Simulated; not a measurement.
Level of theory: DFT PBE, scalar-relativistic, plane waves, PAW. All cells share a 420 eV cutoff and Γ-centred k meshes spaced at most about 0.3 Å⁻¹ (about 0.25 or finer for metals, 2π included). Spin is collinear in cells that carry moments; the others ran without spin or lost their moments.

Temperature and zero-point effects are left out.

Compare these two cells of V2SiS3, each relaxed at this level.

A. (no moments)

```xyz
6
Lattice="4.6105 0.0000 0.0000 0.0000 4.6105 0.0000 0.0000 0.0000 4.5882" Properties=species:S:1:pos:R:3 pbc="T T T"
V     2.3053    0.0000    1.2025
V     0.0000    2.3053    1.2025
Si    2.3053    2.3053    0.2538
S     2.3053    0.0000    3.5190
S     0.0000    2.3053    3.5190
S     0.0000    0.0000    1.2809
```

B. (parallel moments up to 0.7 μB)

```xyz
6
Lattice="5.7276 0.0000 0.0000 -2.8638 4.9603 0.0000 0.0000 0.0000 3.0684" Properties=species:S:1:pos:R:3 pbc="T T T"
V     0.0000    3.3068    0.0000
V     2.8638    1.6534    0.0000
Si    0.0000    0.0000    0.0000
S     1.8764    3.2500    1.5342
S     1.9749    0.0000    1.5342
S    -0.9874    1.7103    1.5342
```

Question: Which would you expect to be lower, and how large is the difference?

Answer: B is lower, by 48 meV/atom. A has space group P4mm (No. 99), 16.3 Å³/atom and no gap on its mesh; B has V and Si ordered on tungsten carbide sites, space group P-62m (No. 189), 14.5 Å³/atom and no gap. The shortest distance is 2.27 Å (V–S) in A and 2.42 Å (V–S) in B. Their magnetic states differ too, which can make part of the margin. The denser one is the lower, and pressure would at first widen the difference. In A, around V lie 4 S at 2.27–2.32 Å and 2 Si at 2.49 Å; around Si lie 4 V at 2.49 Å and 4 S at 2.66 Å; around S on a site of symmetry 2mm lie 2 V at 2.27–2.32 Å and 2 Si at 2.66 Å; 1 more site not described. In B, V is surrounded by 6 S at 2.42 Å; around Si lie 6 S at 2.50 Å; S is surrounded by 4 V at 2.42 Å and 2 Si at 2.50 Å. Both come from invented guesses. The lowest form computed isn't among them: it has space group P4/nmm (No. 129), 16.1 Å³/atom and lies 29 meV/atom below the best shown.

No Hubbard U is applied to the 3d shell of V. Another magnetic order may lie lower. Cells relaxed within their symmetry can be saddle points. Some structure types and database cells were kept out of the candidates from the start, so a known form may be missing.
